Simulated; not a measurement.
⁶⁵Cu nuclear quadrupole resonance in CuS

Cell: a Materials Project structure (computed, not necessarily an observed phase), its atoms then relaxed with PBE in this cell.

Space group Cmcm (No. 63); a = 3.7541, b = 6.5511, c = 16.2929 Å.

| site | Wyckoff | site symmetry | x | y | z |
| --- | --- | --- | --- | --- | --- |
| Cu1 | 8f | m.. | 0.5000 | 0.8413 | 0.1083 |
| Cu4 | 4c | m2m | 0.5000 | 0.8937 | 0.7500 |
| S7 | 8f | m.. | 0.5000 | 0.5067 | 0.0648 |
| S8 | 4c | m2m | 0.5000 | 0.7756 | 0.2500 |

One atom of each set is listed; the run and its k-mesh use a cell of 12 atoms with edges of 3.78, 3.78, 16.29 Å.

Computed with an electronic-structure code: DFT, LDA, plane waves and PAW, scalar-relativistic, collinear spin, 420 eV cutoff, Γ-centred 14×14×3 k-points, Fermi–Dirac smearing 0.05 eV. Start moments as typed (μB): 1 on each Cu, none on the rest.

⁶⁵Cu: I = 3/2, Q = -204.0 mb (year-2017 value). Static lattice, zero field.

Task: Predict the zero-field ⁶⁵Cu lines of each site.

Result: For I = 3/2 there is one line, ν = (|C_Q|/2)(1 + η²/3)^½.

| site | atoms | V_zz (10²¹ V/m²) | C_Q (MHz) | η | line frequencies (MHz) |
| --- | --- | --- | --- | --- | --- |
| Cu1 | 4 | 0.63 | -3.12 | 0.24 | 1.57 |
| Cu4 | 2 | 4.30 | -21.2 | 0.19 | 10.7 |

Task: And for ⁶³Cu (I = 3/2, Q = -220.0 mb) on Cu4?

Result: C_Q scales with Q to -22.9 MHz, with lines at 11.5 MHz.

At Cu4 V_zz stands upright on the plane through its three neighbours (within 1°).

At this cell the LDA pressure is -6 GPa, so with LDA the cell would shrink if it were relaxed. The run finds no gap above 0.1 eV (a metal, or nearly one), so the gradients can move by 10 % or more with the k-mesh. The start moments die out, and the run ends without spin.

Hardware: 4 threads of Intel Xeon 6975P-C (Granite Rapids) (x86_64; 32 cores open to the job, memory cap 10.0 GiB, no GPU), a shared host with a load of 0.2 a core. Wall time 55 s, CPU time 3.6 min, peak memory 2.6 GiB.
